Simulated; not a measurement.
An input (plane waves, PAW) for NiAs-type TiSe that has something wrong with it:

```yaml
crystal:
  lattice:
    - [3.415891576703, -2.886757344708e-11, 0.0]
    - [-1.707945788326, 2.958248882012, 0.0]
    - [0.0, 0.0, 6.8225809747]
  atoms:
    - { symbol: Ti, position: [0.0, 0.0, 0.0], spin: 2.0 }
    - { symbol: Ti, position: [0.0, 0.0, 0.5], spin: 2.0 }
    - { symbol: Se, position: [0.3333333333333, 0.6666666666667, 0.25] }
    - { symbol: Se, position: [0.6666666666667, 0.3333333333333, 0.75] }
basis:
  ecutwfc: 420
  ecutrho_ratio: 4
kpoints:
  mp_grid: { grid: [12, 12, 6] }
hamiltonian:
  xc: pbe
  hubbard: { sites: [{ species: Ti, l: f, u_eff: 4.0 }] }
scf:
  occupations: { method: gaussian, width: 0.05 }
  max_iter: 80
output:
  forces: true
  stress: true
magnetization:
  spin_polarized: true
```

Launched as:
```sh
dft run input.yaml --threads 2 --pin off --max-ram 2662MiB --backend cpu --events-out ev --progress --plain --runs-dir out
```

Task: What is wrong with it?

Result: A U on a shell that isn't there. Against the sound input: hamiltonian.hubbard: {"sites": [{"species": "Ti", "l": "f", "u_eff": 4.0}]} (the cap on iterations is only a precaution).

What the program printed:

```
Error: inconsistent input (hamiltonian.hubbard.sites[].l, hamiltonian.hubbard.sites[].shell): the file of Ti doesn't list 4f, and it can't be added: PBE doesn't bind the shell 4f of the free atom, whose level lies at +1.05 eV. Type an atom or ion with it (hamiltonian.pseudopotentials.projection_atoms), take another file or name another shell
```

The input was refused before any iteration. Run time: 0.08 s on 2 threads of Arm Neoverse V2, on a shared host, peak memory 0.084 GiB. The run before the change (PBE, 420 eV, 12×12×6 mesh) gave:

| run | P (GPa) | gap on the mesh (eV) | cell moment (μB) | largest force component (eV/Å) |
| --- | --- | --- | --- | --- |
| sound | 0.0 | metal | 0.00 | 0.000 |

The two runs also differ in their start: the sound one had the moments 0.05, 0.05, 0.00, 0.00 μB typed, and went on from the state of an earlier run.

The Crystallography Open Database holds a cell of this formula and space group, from which this one stands far in volume, proportions or bonds. The database's entry of this formula in the relaxed cell's space group, P6_3/mmc, has axes of 3.559 × 3.559 × 6.220 Å and 17.06 Å³/atom (1963), the relaxed one 3.416 × 3.416 × 6.823 Å and 17.24.
